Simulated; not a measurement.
Structure: MgCdTe2, ordered on the zincblende lattice (R3m) with 4 atoms a cell, at its r2SCAN minimum. The symmetry is R3m (No. 160, trigonal); a = 4.609 Å, c = 22.510 Å in the conventional setting, 34.51 Å³ an atom. Around Mg lie 4 Te at 2.80 Å; around Cd lie 4 Te at 2.84 Å; around Te lie 3 Mg at 2.80 Å and 1 Cd at 2.84 Å; around Te lie 1 Mg at 2.80 Å and 3 Cd at 2.84 Å.

4 runs of a plane-wave code on this cell differ in the functional (and in the settings that go with it). Levels are in eV from each run's valence top; v1 is the last filled band, c1 the first empty one.

Run A, mean stress +0.9 GPa (compression positive):
```
point     v4     v3     v2     v1    c1    c2
    Γ  -0.76  -0.08   0.00   0.00  1.31  2.60
    T  -0.66  -0.66  -0.15  -0.15  2.24  2.97
   H₂  -2.19  -2.08  -1.20  -1.15  3.13  3.77
    L  -1.90  -1.69  -1.25  -1.05  3.19  3.34
   S₀  -2.32  -2.01  -1.26  -1.13  3.13  4.12
    F  -1.56  -1.53  -0.65  -0.64  2.20  2.71
```

Run B, mean stress +0.1 GPa (compression positive):
```
point     v4     v3     v2     v1    c1    c2
    Γ  -0.83  -0.08   0.00   0.00  2.17  3.40
    T  -0.72  -0.72  -0.16  -0.16  3.11  3.79
   H₂  -2.37  -2.23  -1.30  -1.23  3.94  4.52
    L  -2.02  -1.81  -1.36  -1.12  3.99  4.11
   S₀  -2.51  -2.16  -1.36  -1.22  3.93  4.95
    F  -1.69  -1.66  -0.69  -0.69  3.02  3.39
```

Run C, mean stress 0.0 GPa (compression positive):
```
point     v4     v3     v2     v1    c1    c2
    Γ  -0.85  -0.07   0.00   0.00  2.80  4.07
    T  -0.74  -0.74  -0.17  -0.17  3.77  4.47
   H₂  -2.43  -2.29  -1.33  -1.25  4.62  5.20
    L  -2.07  -1.86  -1.39  -1.15  4.67  4.79
   S₀  -2.58  -2.22  -1.39  -1.24  4.60  5.64
    F  -1.73  -1.69  -0.70  -0.70  3.68  4.05
```

Run D, mean stress 0.0 GPa (compression positive):
```
point     v4     v3     v2     v1    c1    c2
    Γ  -0.79  -0.09   0.00   0.00  1.84  3.15
    T  -0.69  -0.69  -0.15  -0.15  2.69  3.56
   H₂  -2.25  -2.11  -1.24  -1.17  3.51  4.17
    L  -1.93  -1.71  -1.29  -1.07  3.57  3.77
   S₀  -2.38  -2.05  -1.29  -1.16  3.51  4.54
    F  -1.60  -1.57  -0.66  -0.65  2.63  3.03
```

Question: Match the runs to PBE, r2SCAN, HSE06, PBE0.

Answer: A is PBE, B is HSE06, C is PBE0, D is r2SCAN. In order of the gap: PBE 1.31, r2SCAN 1.84, HSE06 2.17, PBE0 2.80 eV.

No spin polarisation and no zero-point or thermal motion; the cell was built from a prototype and may be hypothetical.

No spin-orbit coupling is included; it can move band edges with weight on the heavy atoms by tenths of an eV.

The stress of a hybrid is loosely converged in these runs.

Wall times with 4 atoms in the input: r2SCAN single point, 20 s; PBE band structure, 20 s; PBE relaxation, 41 s; r2SCAN relaxation, 76 s; HSE06 single point, 3.4 min; PBE0 single point, 3.4 min. They ran on 2 threads of Arm Neoverse V1. Launch command: `dft run input.yaml --threads 2 --pin off --max-ram 2211MiB --backend cpu --events-out ev --progress --plain --runs-dir out`. This isn't a like-for-like benchmark. The hosts were shared, so the times are rough. The program was a development build.
